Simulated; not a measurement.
Input

```yaml
crystal:
  lattice:
    - [3.2871875403, 0.0, 0.0]
    - [-1.6435937701, 2.8467879169, 0.0]
    - [0.0, 0.0, 5.3338296247]
  atoms:
    - { symbol: Sc, position: [0.3333333333, 0.6666666667, 0.25], spin: 0.449 }
    - { symbol: Sc, position: [0.6666666667, 0.3333333333, 0.75], spin: 0.449 }
hamiltonian:
  xc: r2scan
  pseudopotentials:
    kind: paw
    paw:
      Sc: "pseudopotentials/Sc.paw"
basis:
  ecutwfc: 500
  fft_grid_basis: typed
kpoints:
  mp_grid: { grid: [6, 6, 3], shift: [0, 0, 0] }
magnetization:
  spin_polarized: true
scf:
  occupations: { method: fermi_dirac, width: 0.1 }
```

Terminal output

```
Engine: dft, aarch64-unknown-linux-gnu
Pseudopotentials: kind: paw
Pseudopotential: Sc, paw, valence charge 11, recommended cutoff 500 eV (meta_gga) 
Functional definition: r2SCAN
  parameter k0 = 0.174
  parameter k1 = 0.065
  parameter a1 = 4.9479
  exchange = r2scan_x(k0 = k0, k1 = k1, a1 = a1)
  correlation = r2scan_c
Crystal: 2 atoms, lattice volume = 49.914 Å³
Basis set: ecut = 500 eV, 1237 PW (Γ), exchange–correlation on 96×96×160 points (64 copies of the dense FFT grid, shifted against one another)
Bands: 16, of which v1, the nominal top of the filled ones, is band 11 counted from 1 (10 counted from 0)
Symmetry: 24 space group operations
Space group: P63/mmc (ITA 194), of the structure as read, at distance tolerance 3.7e-5 Å
Magnetic group: BNS 194.263 (UNI 1493), of the structure as read, at distance tolerance 3.7e-5 Å
k-points: 14 of 108
Non-local potential: Sc, projectors of the file, l = 0: 3, l = 1: 2, l = 2: 3, l = 3: 1
PAW form: soft (Blöchl's): semilocal exchange-correlation on the pseudo side does not see the compensation charge
PAW frozen core: Sc, regenerated for the run's functional (the file was generated under x = pbe(κ = 0.804, μ = 0.2195149727645171), c = pbe(β = 0.06672455060314922))
PAW one-centre angular grid: Sc, 590 points (default); XC on 160 Gauss nodes
Initial density: superposition of atomic densities (chi_scale 0.1, normalization cell)
Starting moments: Σ|m| = 0.898 μB on 2 of 2 sites
Initial wavefunctions: pseudopotential atomic-orbital guess
Functional: x = r2scan, c = r2scan; τ floored in thin density (d = 2e-4 eV/Å³)
iter 1 solved again at ethr=2.61e-3 eV; its pass at ethr=3.10e-3 eV (dr2=5.74e-1 eV) is discarded
SCF iter   1: F=—  HF=-4281.270224 eV  |F-HF|=—  |Δ(HF+E_count)|=         —  Δρ=2.44e-2 (↑2.44e-2 ↓7.88e-3)  dr2=6.24e-1  dr2_τ=3.24e-3  dr2_m=4.18e-2  M=0.695 μB ∫|m|=0.695 μB  β_m=1.00  ethr=2.61e-3  ⟨swp⟩=1.7  Hψ=2544  notcnv=0
Mixer restart at iter 1: flushing history
spin=Collinear: Kerker preconditioning applied to the charge; magnetization (m = ρ↑ − ρ↓) channel mixes plain (no charge-response kernel on spin).
SCF iter   2: F=—  HF=-4281.281938 eV  |F-HF|=—  |Δ(HF+E_count)|=   1.17e-2  Δρ=1.10e-2 (↑1.10e-2 ↓1.04e-2)  dr2=2.99e-1  dr2_τ=5.22e-4  dr2_m=3.92e-3  M=0.863 μB ∫|m|=0.863 μB  β_m=0.30  ethr=2.61e-3  ⟨swp⟩=2.0  Hψ=667  notcnv=0  κ⁻¹=1.0e0(r=1)
SCF iter   3: F=—  HF=-4281.187197 eV  |F-HF|=—  |Δ(HF+E_count)|=         —  Δρ=1.08e-2 (↑7.27e-3 ↓1.08e-2)  dr2=6.08e-2  dr2_τ=4.58e-4  dr2_m=2.87e-2  M=0.986 μB ∫|m|=0.989 μB  β_m=0.58  ethr=1.36e-3  ⟨swp⟩=2.4  Hψ=786  notcnv=0
Mixer restart at iter 3: flushing history
SCF iter   4: F=—  HF=-4281.218808 eV  |F-HF|=—  |Δ(HF+E_count)|=   3.16e-2  Δρ=6.81e-3 (↑4.84e-3 ↓6.81e-3)  dr2=3.54e-2  dr2_τ=2.96e-4  dr2_m=9.87e-3  M=1.078 μB ∫|m|=1.082 μB  β_m=1.00  ethr=2.76e-4  ⟨swp⟩=1.0  Hψ=552  notcnv=0  κ⁻¹=1.0e0(r=1)
SCF iter   5: F=—  HF=-4281.242380 eV  |F-HF|=—  |Δ(HF+E_count)|=   2.36e-2  Δρ=1.74e-3 (↑1.64e-3 ↓1.74e-3)  dr2=4.70e-3  dr2_τ=5.95e-5  dr2_m=1.85e-4  M=1.306 μB ∫|m|=1.316 μB  β_m=1.00  ethr=1.61e-4  ⟨swp⟩=2.5  Hψ=759  notcnv=0  κ⁻¹=2.2e-2(r=2)
SCF iter   6: F=—  HF=-4281.246281 eV  |F-HF|=—  |Δ(HF+E_count)|=   3.90e-3  Δρ=9.89e-4 (↑8.97e-4 ↓9.89e-4)  dr2=1.64e-3  dr2_τ=1.85e-5  dr2_m=9.16e-6  M=1.378 μB ∫|m|=1.393 μB  β_m=1.00  ethr=2.14e-5  ⟨swp⟩=2.0  Hψ=557  notcnv=0  κ⁻¹=4.0e-3(r=3)
SCF iter   7: F=—  HF=-4281.246706 eV  |F-HF|=—  |Δ(HF+E_count)|=   4.25e-4  Δρ=3.21e-4 (↑3.21e-4 ↓2.47e-4)  dr2=1.67e-4  dr2_τ=1.10e-6  dr2_m=6.28e-6  M=1.387 μB ∫|m|=1.408 μB  β_m=1.00  ethr=7.44e-6  ⟨swp⟩=2.9  Hψ=790  notcnv=0  κ⁻¹=3.9e-4(r=4)
SCF iter   8: F=—  HF=-4281.246719 eV  |F-HF|=—  |Δ(HF+E_count)|=   1.34e-5  Δρ=2.20e-4 (↑2.20e-4 ↓1.48e-4)  dr2=4.41e-5  dr2_τ=7.87e-7  dr2_m=2.01e-6  M=1.375 μB ∫|m|=1.397 μB  β_m=1.00  ethr=7.59e-7  ⟨swp⟩=2.1  Hψ=550  notcnv=0  κ⁻¹=1.4e-4(r=5)
SCF iter   9: F=—  HF=-4281.246736 eV  |F-HF|=—  |Δ(HF+E_count)|=   1.61e-5  Δρ=5.36e-5 (↑4.01e-5 ↓5.36e-5)  dr2=2.63e-6  dr2_τ=6.24e-8  dr2_m=5.20e-7  M=1.372 μB ∫|m|=1.392 μB  β_m=1.00  ethr=2.01e-7  ⟨swp⟩=2.1  Hψ=736  notcnv=0  κ⁻¹=4.6e-5(r=6)
SCF iter  10: F=—  HF=-4281.246741 eV  |F-HF|=—  |Δ(HF+E_count)|=   5.50e-6  Δρ=3.68e-5 (↑3.26e-5 ↓3.68e-5)  dr2=6.12e-7  dr2_τ=4.72e-8  dr2_m=2.91e-7  M=1.373 μB ∫|m|=1.393 μB  β_m=1.00  ethr=1.20e-8  ⟨swp⟩=3.0  Hψ=771  notcnv=0  κ⁻¹=4.0e-6(r=7)
SCF iter  11: F=—  HF=-4281.246746 eV  |F-HF|=—  |Δ(HF+E_count)|=   5.01e-6  Δρ=2.13e-5 (↑1.73e-5 ↓2.13e-5)  dr2=2.41e-7  dr2_τ=1.30e-8  dr2_m=6.99e-8  M=1.376 μB ∫|m|=1.395 μB  β_m=1.00  ethr=2.78e-9  ⟨swp⟩=2.1  Hψ=796  notcnv=0  κ⁻¹=5.6e-7(r=8)
SCF iter  12: F=—  HF=-4281.246747 eV  |F-HF|=—  |Δ(HF+E_count)|=   1.34e-6  Δρ=1.07e-5 (↑8.57e-6 ↓1.07e-5)  dr2=7.26e-8  dr2_τ=1.65e-9  dr2_m=1.18e-8  M=1.378 μB ∫|m|=1.397 μB  β_m=1.00  ethr=1.09e-9  ⟨swp⟩=2.3  Hψ=773  notcnv=0  κ⁻¹=2.7e-7(r=8)
SCF iter  13: F=—  HF=-4281.246748 eV  |F-HF|=—  |Δ(HF+E_count)|=   4.96e-7  Δρ=4.19e-6 (↑4.19e-6 ↓3.99e-6)  dr2=1.33e-8  dr2_τ=3.86e-10  dr2_m=1.71e-9  M=1.378 μB ∫|m|=1.398 μB  β_m=1.00  ethr=3.30e-10  ⟨swp⟩=2.5  Hψ=821  notcnv=0  κ⁻¹=6.5e-7(r=8)
SCF iter  14: F=—  HF=-4281.246748 eV  |F-HF|=—  |Δ(HF+E_count)|=   1.20e-7  Δρ=2.29e-6 (↑2.24e-6 ↓2.29e-6)  dr2=3.41e-9  dr2_τ=2.33e-10  dr2_m=4.46e-10  M=1.378 μB ∫|m|=1.398 μB  β_m=1.00  ethr=6.03e-11  ⟨swp⟩=2.1  Hψ=793  notcnv=0  κ⁻¹=1.1e-6(r=8)
SCF iter  15: F=—  HF=-4281.246748 eV  |F-HF|=—  |Δ(HF+E_count)|=   1.13e-8  Δρ=1.45e-6 (↑1.42e-6 ↓1.45e-6)  dr2=6.78e-10  dr2_τ=4.75e-11  dr2_m=6.41e-10  M=1.378 μB ∫|m|=1.398 μB  β_m=1.00  ethr=1.55e-11  ⟨swp⟩=1.0  Hψ=1284  notcnv=0  κ⁻¹=2.3e-6(r=8)
SCF iter  16: F=-4281.246748 eV  HF=-4281.246748 eV  |F-HF|=1.37e-9  |Δ(HF+E_count)|=   1.02e-8  Δρ=4.21e-7 (↑3.58e-7 ↓4.21e-7)  dr2=1.31e-10  dr2_τ=1.57e-12  dr2_m=3.11e-11  M=1.378 μB ∫|m|=1.398 μB  ethr=3.08e-12  ⟨swp⟩=3.0  Hψ=944  notcnv=0
SCF 1 converged in 16 iterations: F = -4281.246748 eV  dr2 = 1.31e-10
this state was not tested for a lower state beside it, because the mixer in use, unlike msr1, does not test its closes by its own steps (another_mixer; see scf.mixing.algorithm and scf.lower_state_search)
SCF converged after 16 iterations
Magnetization: 1.3784 μB (11.6892 up, 10.3108 down)
Absolute magnetization: 1.3981 μB (∫|ρ↑−ρ↓|, with the PAW one-centre terms)
Spin contamination: 0.0272 ħ² per cell (⟨S²⟩ above its minimum at these occupations)
Per-site moments (μB) at R_I (Å): [(0.45766081528257857, 1.3502242172594636), (0.45766081528257846, 1.3502242172594636)]
Free energy (F): -4281.246748 eV
Harris-Foulkes:  -4281.246748 eV  (|F-HF|=1.37e-9)
Internal energy: -4281.184711 eV  (E = F + TS)
E sigma→0 (E₀):  -4281.215730 eV
Entropy (-TS):   -0.062037 eV (-31.018 meV/atom)
Fermi energy:    9.289881 eV
--- Per-component energies (eV) ---
  E_band       = -363.426909
  E_kinetic    = 520.189647
  E_local      = -1688.827430  (includes V_loc(G=0)·N_el)
  E_nonlocal   = 163.657784
  E_hartree    = 574.122991
  E_xc         = -200.006300
  E_vxc        = -282.649444  (∫ρ·V_xc dr)
  E_paw        = -1927.871682  (= ΣΔE_a)
  E_vpaw       = -242.690964  (= ΣTr[D̂ρ^β])
  E_aug_tail   = 0.000010  (compensation charges beyond the density's cutoff)
  E_vtau       = 18.647142  (kinetic-family band-sum trace: ∫τ·v_τ [+ j·A + Jᵃ·Aᵃ] dr)
  E_ewald      = -1721.972747
  E_core_change = -0.476984  (= ΣΔE_core)
  E_smearing   = -0.062037  (= −TS)
  E_closure    = 0.000000  (closes the sum)
  Σ components = -4281.246748   (vs F -4281.246748, Δ=0.00e0)
```

Cost: the run behind this (2 atoms in its input) took 1.8 s of wall time on 4 threads (processor not recorded). The program was a development build.
